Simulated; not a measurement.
The cell is a computed one, relaxed with DFT PBE, scalar-relativistic, plane waves, PAW, from a structure search; it needn't be the ground state.

Space group P-3m1 (No. 164). a = 2.771 Å, b = 2.771 Å, c = 15.807 Å, α = 90.00°, β = 90.00°, γ = 120.00°
```json
{"atom": "Ir", "site": "2d", "symmetry": "3m.", "x": "0.3333", "y": "0.6667", "z": "0.3590"}
{"atom": "Ir", "site": "2d", "symmetry": "3m.", "x": "0.6667", "y": "0.3333", "z": "0.9322"}
{"atom": "Pt", "site": "2c", "symmetry": "3m.", "x": "0.0000", "y": "0.0000", "z": "0.2130"}
{"atom": "Pt", "site": "1b", "symmetry": "-3m.", "x": "0.0000", "y": "0.0000", "z": "0.5000"}
```

Kinematic powder pattern with Cu Kα radiation (1.5418 Å), neutral-atom form factors and the Lorentz–polarisation factor, no thermal motion; peaks from 8° to 90° over 1 % of the strongest.

Question: What powder pattern does it give?

Answer: The strongest line lies at 41.34°.

| 2θ (°) | d (Å) | I (%) |
| --- | --- | --- |
| 37.48 | 2.400 | 3.9 |
| 37.92 | 2.373 | 34 |
| 39.23 | 2.296 | 11 |
| 39.92 | 2.258 | 49 |
| 41.34 | 2.184 | 100 |
| 44.15 | 2.051 | 75 |
| 47.57 | 1.911 | 4.6 |
| 51.51 | 1.774 | 19 |
| 55.91 | 1.645 | 2.6 |
| 60.72 | 1.525 | 6.1 |
| 65.90 | 1.417 | 3.3 |
| 67.61 | 1.386 | 32 |
| 71.46 | 1.320 | 22 |
| 77.41 | 1.233 | 13 |
| 80.23 | 1.196 | 4.0 |
| 81.06 | 1.186 | 1.4 |
| 81.50 | 1.181 | 39 |
| 82.44 | 1.170 | 14 |
| 84.36 | 1.148 | 12 |
| 86.12 | 1.129 | 5.6 |
| 89.82 | 1.092 | 4.2 |

One of the runs behind this, the PBE cell relaxation (7 atoms in its input), needed 90 s of wall time on one thread of Arm Neoverse V2, with a peak memory of 0.52 GiB. Command: `dft run input.yaml --threads 1 --pin off --max-ram 2560MiB --backend cpu --events-out ev --progress --plain --runs-dir out`. The host was shared, so the time is rough. The program was a development build.
